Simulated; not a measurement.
# GaN: sound and stiffness along [100], [110] and [111]

These are results of an electronic-structure code, DFT PBE0, scalar-relativistic, plane waves, PAW, not measurements. Settings: 420 eV plane-wave cutoff, Γ-centred 6×6×6 mesh, fixed occupations. No spin polarisation.

The cell is fixed (symmetry leaves no force on the atoms) and stands under 0.0 GPa:
```
Ga N
1.0
     0.00000    2.24810    2.24810
     2.24810    0.00000    2.24810
     2.24810    2.24810    0.00000
Ga N
1 1
Direct
  0.00000 0.00000 0.00000
  0.25000 0.25000 0.25000
```

The cell is the ideal cubic zincblende prototype; this isn't the usual structure of the compound.

With ions relaxed, on the cubic axes: C11 = 289.5, C12 = 155.5, C44 = 164.6 GPa. The density is 6.119 g/cm³.

Problem. Is the crystal stable against strain, and how anisotropic is it?

Solution. Born's conditions hold: C11 + 2C12 = 600.5, C11 − C12 = 133.9 and C44 = 164.6 GPa are all positive. B = (C11 + 2C12)/3 = 200.2 GPa. The two shear moduli are C44 and C′ = (C11 − C12)/2 = 67.0 GPa, so Zener's ratio is A = C44/C′ = 2.46: the tetragonal shear C′ is the soft one, as in many fcc and bcc metals and zincblende crystals. The Cauchy pressure C12 − C44 is -9.0 GPa; it would vanish for pair forces between atoms on inversion centres at zero pressure, and here it is small.

Problem. Give the sound speeds along the three symmetry directions.

Solution. The Christoffel equation gives ρv² for each branch:
| direction | branch | ρv² | GPa | v (m/s) |
| --- | --- | --- | --- | --- |
| [100] | L | C11 | 289.5 | 6878 |
| [100] | T (×2) | C44 | 164.6 | 5186 |
| [110] | L | (C11 + C12 + 2C44)/2 | 387.1 | 7953 |
| [110] | T, u ∥ [001] | C44 | 164.6 | 5186 |
| [110] | T, u ∥ [1-10] | (C11 − C12)/2 | 67.0 | 3308 |
| [111] | L | (C11 + 2C12 + 4C44)/3 | 419.6 | 8281 |
| [111] | T (×2) | (C11 − C12 + C44)/3 | 99.5 | 4033 |

In a piezoelectric crystal some branches stiffen further, which is left out.

Problem. How does Young's modulus depend on direction?

Solution. Inverting gives S11 = 5.532, S12 = -1.934, S44 = 6.077 TPa⁻¹. Along a unit vector (l, m, n), 1/E = S11 − 2(S11 − S12 − S44/2)(l²m² + m²n² + n²l²), where the last bracket is 0, 1/4 and 1/3 for [100], [110] and [111]: E = 181, 301 and 387 GPa. With A > 1 the body diagonal is stiffest. For a film on (001), the biaxial modulus is C11 + C12 − 2C12²/C11 = 278 GPa and the normal strain is −2C12/C11 = -1.07 times the in-plane one.

Cost: 2 runs of about 11 core-minutes in all, on AMD EPYC 9R45 (Zen 5) (shared hosts).

Cubic GaN is stiffest along its bonds: Young's modulus rises from 181 GPa along [100] to 387 GPa along [111], and the longitudinal sound speed follows the same order. A pull along [111] directly stretches one set of the tetrahedral sp³ bonds, whereas a pull along [100] can be taken up largely by opening and closing bond angles, which costs less energy. The tetragonal shear likewise works mainly through bond bending, hence the slow [110] transverse branch at 3308 m/s. The polar character of the Ga–N bond probably adds to the anisotropy, since charge transfer to nitrogen weakens the directional resistance to bending relative to stretching.

The small Cauchy pressure is no evidence for central forces, because zincblende sites lack inversion symmetry and angular forces and internal displacements can offset each other. The positive elastic moduli establish stability against small homogeneous strains only, leaving open both finite-wavelength phonon instabilities and the energy relative to wurtzite.
